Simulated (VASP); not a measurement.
Mg2Ge in VASP 6.6.1, single-point calculation

INCAR

```
NBANDS = 16
LASPH = .TRUE.
LCHARG = .FALSE.
IBRION = -1
GGA = PE
ISIF = 2
ALGO = All
ENCUT = 520
NELM = 120
SIGMA = 0.02
ISMEAR = -1
EDIFF = 1E-7
NSW = 0
LREAL = .FALSE.
PREC = Low
LWAVE = .FALSE.
```

KPOINTS

```
KPOINTS created by Atomic Simulation Environment
0
Gamma
8 8 8
0 0 0
```

POSCAR

```
Ge Mg
 1.0000000000000000
     0.0000000000000000    3.1353547187999999    3.2000271589999998
     3.1353547187999999    0.0000000000000000    3.2000271589999998
     3.1353547187999999    3.1353547187999999    0.0000000000000000
 Ge  Mg
   1   2
Cartesian
  0.0000000000000000  0.0000000000000000  0.0000000000000000
  1.5676773594000000  1.5676773594000000  1.6000135794999994
  4.7030320781999997  4.7030320781999997  4.8000407384999990
```

The recommended PBE PAW datasets give the neutral cell 18 valence electrons.

Command

```
mpirun -np 1 vasp_std
```

**Question.** Predict the outcome of this run.

**Answer.** It converged. Results: gap between bands v and c on the k mesh 0.05 eV; least direct gap on the k mesh 1.19 eV; pressure 2.8 GPa. Band v is the last that the valence electrons fill when counted band by band, and c is the next.

OSZICAR

```
N       E                     dE             d eps       ncg     rms           ort
DAV:   1     0.861269808049E+02    0.86127E+02   -0.87659E+03   944   0.221E+03
DAV:   2     0.258670675322E+01   -0.83540E+02   -0.79958E+02   944   0.414E+02
DAV:   3    -0.848829409760E+01   -0.11075E+02   -0.11026E+02   944   0.889E+01
DAV:   4    -0.879822762325E+01   -0.30993E+00   -0.30990E+00   944   0.152E+01
DAV:   5    -0.880466133897E+01   -0.64337E-02   -0.64336E-02   944   0.247E+00
SDA:   6    -0.789523006089E+01    0.90943E+00   -0.64336E-02   944   0.135E+01   0.000E+00
CGA:   7    -0.822621524826E+01   -0.33099E+00   -0.33090E+00   944   0.502E+00   0.292E-02
CGA:   8    -0.830268961583E+01   -0.76474E-01   -0.76654E-01   944   0.492E-01   0.118E-02
CGA:   9    -0.832381924619E+01   -0.21130E-01   -0.21159E-01   944   0.868E-02  -0.214E-03
CGA:  10    -0.832732111322E+01   -0.35019E-02   -0.35097E-02   944   0.141E-02  -0.416E-04
CGA:  11    -0.832778736942E+01   -0.46626E-03   -0.46766E-03   944   0.288E-03  -0.151E-04
CGA:  12    -0.832785817781E+01   -0.70808E-04   -0.70808E-04   944   0.875E-04  -0.171E-06
CGA:  13    -0.832788408738E+01   -0.25910E-04   -0.26097E-04   944   0.125E-04  -0.385E-05
CGA:  14    -0.832788849779E+01   -0.44104E-05   -0.44407E-05   944   0.242E-05  -0.258E-06
CGA:  15    -0.832788946742E+01   -0.96964E-06   -0.10045E-05   944   0.493E-06  -0.224E-06
CGA:  16    -0.832788958113E+01   -0.11371E-06   -0.11614E-06   944   0.113E-06   0.104E-06
CGA:  17    -0.832788961869E+01   -0.37559E-07   -0.37660E-07   944   0.259E-07   0.223E-07
   1 F= -.83278896E+01 E0= -.83278073E+01  d E =-.164680E-03
```

On sound settings PBE gives a gap of 0.06 eV on its mesh and a pressure of 2.6 GPa for the intended cell.

Timing: the VASP run behind this (3 atoms in its input) needed 36 s of wall time on one MPI rank of Intel Xeon Platinum 8488C. The host was shared with other jobs, which can slow a run.
